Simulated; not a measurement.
The elements of this relaxed trial crystal are hidden behind letters.

```
lattice vectors (Å)
   3.7684   -5.0775    0.0000
   3.7684    5.0775    0.0000
   0.0000    0.0000    3.4731
fractional positions
X 0.5000 0.0000 0.5000
X 0.0000 0.5000 0.5000
Z 0.0000 0.0000 0.0000
Q 0.7317 0.2683 0.0000
Q 0.2013 0.2013 0.5000
Q 0.7987 0.7987 0.5000
Q 0.2683 0.7317 0.0000
```

These are results of an electronic-structure code, DFT PBE, scalar-relativistic, plane waves, PAW, not measurements. Cutoff 420 eV, Γ-centred 6×6×10 mesh (7-atom cell), Gaussian smearing of 0.10 eV, no spin polarisation.

```
Space group                               : Cmmm (No. 65)
Conventional cell                         : a = 7.537 Å, b = 10.155 Å, c = 3.473 Å
Volume per atom                           : 18.99 Å³
Density                                   : 3.99 g/cm³
Energy over the elements                  : −1.21 eV/atom
Gap on the 6×6×10 mesh of the 7-atom cell : 0 eV (a metal)
```

Energies are uncorrected and count from the elements' standard states at the same level.

**Question.** X is a d-block element of period 5, Z is an s-block element of period 2 and Q is a p-block element of period 3. Which elements are they?

**Answer.** X = Zr, Z = Be, Q = S, so the formula is Zr2BeS4. Density times volume gives a mean mass of 3.99 × 18.99/1.6605 = 45.6 u per atom, and this set has 45.7 u. Zr has 6 S at 2.57 Å; around Be lie 4 S at 2.31 Å and 2 S at 2.72 Å; around S on a site of symmetry m2m lie 4 Zr at 2.57 Å and 1 Be at 2.72 Å; 1 more site not described. Other sets within the hints have nearly the same mass, so mass alone doesn't settle it; this one was computed.

Symmetry constrained the relaxation, so the result can be a saddle point. Another cell of the same search, in Pm, lies 124 meV/atom lower, so this cell isn't the stable form at this level.

Wall-clock times with 7 atoms in the input, where recorded: PBE single point, 35 s; PBE cell relaxation (3 runs), 19 s to 6.3 min each. They ran on one thread of Arm Neoverse V1. Launch command: `dft run input.yaml --threads 1 --pin off --max-ram 2560MiB --backend cpu --events-out ev --progress --plain --runs-dir out`. This isn't a like-for-like benchmark. The hosts were shared with other jobs. The program was a development build.
